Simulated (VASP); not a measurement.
## CdO (rocksalt): gaps by functional in VASP

```
CELL_PARAMETERS angstrom
0.00000 2.35300 2.35300
2.35300 0.00000 2.35300
2.35300 2.35300 0.00000
ATOMIC_POSITIONS crystal
Cd 0.00000 0.00000 0.00000
O 0.50000 0.50000 0.50000
```

All runs share this cell. Band v is the last that the valence electrons fill when counted band by band, and c is the next. A negative gap between them is a band overlap, as in a metal.

| level | gap (eV) | least direct gap (eV) | pressure (GPa) |
| --- | --- | --- | --- |
| PBE | -0.44 | 0.88 | 6.9 |
| r²SCAN | 0.06 | 1.40 | 1.8 |
| LDA | -0.52 | 0.83 | -5.0 |
| PBEsol | -0.54 | 0.80 | 0.1 |
| PBE with spin–orbit coupling | -0.45 | 0.86 | – |
